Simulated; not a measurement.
Theory: DFT PBE, scalar-relativistic, plane waves, PAW. All cells share a 420 eV cutoff and Γ-centred k meshes spaced at most about 0.3 Å⁻¹ (about 0.25 or finer for metals, 2π included). No spin polarisation.

Temperature and zero-point effects are left out.

Two forms of Rb4O were relaxed alike.

A.

```
Rb O
1.0
    -4.41345    4.41345    4.41345
     4.41345   -4.41345    4.41345
     4.41345    4.41345   -4.41345
Rb O
4 1
Direct
  0.33440 0.33440 0.33440
  0.66560 0.00000 0.00000
  0.00000 0.00000 0.66560
  0.00000 0.66560 0.00000
  0.00000 0.00000 0.00000
```

B.

```
Rb O
1.0
    -5.79076    5.79076    2.53764
     5.79076   -5.79076    2.53764
     5.79076    5.79076   -2.53764
Rb O
4 1
Direct
  0.50000 0.27654 0.77655
  0.50000 0.72345 0.22345
  0.27654 0.50000 0.77655
  0.72345 0.50000 0.22345
  0.50000 0.50000 0.00000
```

**Question.** Which would you expect to be lower, and how large is the difference?

**Answer.** A is lower, by 100 meV/atom. A has space group I-43m (No. 217), 68.8 Å³/atom and no gap on its mesh; B has space group I4/mmm (No. 139), 68.1 Å³/atom and no gap. Counting Rb atoms around O (those within 1.25 times the shortest such distance or 1.15 times the sum of covalent radii), A and B both have O 4. Both come from invented guesses. Shaken at random and relaxed again, A came back. Checks on A: no imaginary mode at Γ (other wave vectors untested).

A magnetic state wasn't ruled out in cells without spin, among them I-43m, I4/mmm. Cells without such a test can be saddle points.
